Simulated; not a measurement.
## Notes on a calculation: LaSe (zincblende structure)

Method: PBE, scalar-relativistic; no spin polarisation; PAW, 420 eV, Γ-centred 10×10×10 mesh, 0.05 eV Gaussian smearing. The datasets are the program's generated set soft_2.

This is a trial structure; measured cells of the compound in the Crystallography Open Database are in space group Fm-3m (rock salt).

The start:

```
La Se
1.0
     0.00000    3.26928    3.26928
     3.26928    0.00000    3.26928
     3.26928    3.26928    0.00000
La Se
1 1
Cartesian
  0.0000 0.0000 0.0000
  1.6346 1.6346 1.6346
```

The first steps of the search for zero pressure:

```tsv
run	level	k-mesh	kind	V (Å³/atom)	P (GPa)	gap on the mesh (eV)
1	PBE	10×10×10	fixed cell	34.94	5.7	metal
2	PBE	10×10×10	fixed cell	36.28	3.5	metal
```

At which volume does PBE reach zero pressure?

38.95 Å³/atom, about 11.5 % over the start.

The steps that followed:

```tsv
run	level	k-mesh	kind	V (Å³/atom)	P (GPa)	E − E(final) (meV/atom)	gap on the mesh (eV)
3	PBE	10×10×10	fixed cell	39.06	-0.1	0.1	metal
4	PBE	10×10×10	fixed cell	38.95	0.0	0.0	metal
```

The cell is relaxed to zero pressure at this level.

The final structure (symmetry read at 0.01 Å). The structure is cubic, space group F-43m (No. 216). The conventional cell has a = 6.779 Å, b = 6.779 Å, c = 6.779 Å, α = 90.00°, β = 90.00°, γ = 90.00°. La (site symmetry -43m) is surrounded by 4 Se at 2.94 Å. Se (site symmetry -43m) is surrounded by 4 La at 2.94 Å. (Shells end 15 % past the nearest neighbour.)

```tsv
atom	site	symmetry	x	y	z
La	4a	-43m	0.0000	0.0000	0.0000
Se	4d	-43m	0.2500	0.2500	0.7500
```

- At the final geometry the gap, band path included, is zero (metallic).
- The equation of state gives B0 = 42 GPa and B0′ = 4.8.
- Against the elements' standard states, run alike and uncorrected, the formation energy is -1.46 eV/atom.

**Why it comes out so.**

With 27 valence electrons in the calculation's cell and no magnetic order, the bands, two electrons each, can't all be full or empty: band theory demands a metal. (Only strong correlation, outside this picture, could make a Mott insulator of it.) A formal count (La³⁺, Se²⁻) leaves 1 electron a formula unit beyond the anions' closed shells. It goes into the bands above the anion p states, which fits the metal found.

For elements this heavy, spin–orbit coupling would shift levels and gaps; it isn't included here. Spin polarisation wasn't tried.

Time and hardware: 12 of the runs behind this (PBE single point; inputs of 2 atoms) took 4.2 to 31 s of wall time each (median 5.4 s), on 2 threads of Arm Neoverse V2. Launch command: `dft run input.yaml --threads 2 --pin off --max-ram 2662MiB --backend cpu --events-out ev --progress --plain --runs-dir out`. The hosts were shared, and the program was a development build.
